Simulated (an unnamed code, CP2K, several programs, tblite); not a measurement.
Energy against volume for MgSe (NiAs type), at fixed shape and fractional coordinates, computed by several methods (PBE and r2SCAN, where shown, with plane waves in the unnamed code); the cell shown is that of r2SCAN. With free coordinates or axes held, a curve is too stiff, and on another method's shape its minimum isn't the method's own volume. The symmetry is P6_3/mmc (No. 194, hexagonal); conventional cell a = 3.846 Å, c = 6.416 Å, 20.55 Å³ an atom. Mg has 6 Se at 2.74 Å; Se has 6 Mg at 2.74 Å. Spin-unpolarised throughout. Whether this structure exists isn't addressed. Energies count from each curve's lowest point; fits are third-order Birch-Murnaghan.

```
Mg Se
1.0
     3.84604    0.00000    0.00000
    -1.92302    3.33077    0.00000
     0.00000    0.00000    6.41603
Mg Se
2 2
Direct
  0.00000 0.00000 0.00000
  0.00000 0.00000 0.50000
  0.33333 0.66667 0.25000
  0.66667 0.33333 0.75000
```

Task: GFN1-xTB (tblite), on the shape of the cell shown, as a cluster of 72 atoms at the zone centre, gives

| V (Å³/atom) | E (meV/atom) |
| --- | --- |
| 18.082 | 73.79 |
| 19.315 | 20.37 |
| 20.548 | 0.00 |
| 21.781 | 2.95 |
| 23.014 | 24.42 |

This method gives a far smaller gap than DFT in a full basis, or none.
What equilibrium volume and bulk modulus follow?

Result: V₀ = 20.95 Å³ an atom and B₀ = 48 GPa.

r2SCAN, on the shape of its own relaxed cell:
```
V (Å³/atom)  E (meV/atom)
     19.315         17.06
     19.931          4.07
     20.548          0.00
     21.164          3.57
     21.781         13.71
```
V₀ = 20.55 Å³ an atom and B₀ = 66 GPa.

GFN2-xTB (tblite), on the shape of the cell shown, as a cluster of 72 atoms at the zone centre:

| V (Å³/atom) | E (meV/atom) |
| --- | --- |
| 18.082 | 160.77 |
| 19.315 | 81.52 |
| 20.548 | 32.97 |
| 21.781 | 7.73 |
| 23.014 | 0.00 |

The lowest point is an end point, so the minimum isn't bracketed.

PBE/DZVP (CP2K), on the shape of the cell shown:
```csv
V (Å³/atom),E (meV/atom)
18.082,132.45
19.315,47.45
20.548,8.98
21.781,0.00
23.014,15.40
```
The points scatter about a smooth fit, a numerical artefact, so no fit is quoted.

PBE/SZV (CP2K), on the shape of the cell shown:
```csv
V (Å³/atom),E (meV/atom)
18.082,228.18
19.315,113.68
20.548,47.21
21.781,11.27
23.014,0.00
```
The lowest point is an end point, so the minimum isn't bracketed.

Spin-orbit coupling is left out.

Wall times, where recorded: r2SCAN single point in the unnamed code (5 runs, 4 atoms), 3.5 to 4.1 s each on 2 threads. They ran on Arm Neoverse V1. The hosts were shared, so the times are rough. The unnamed code was a development build.
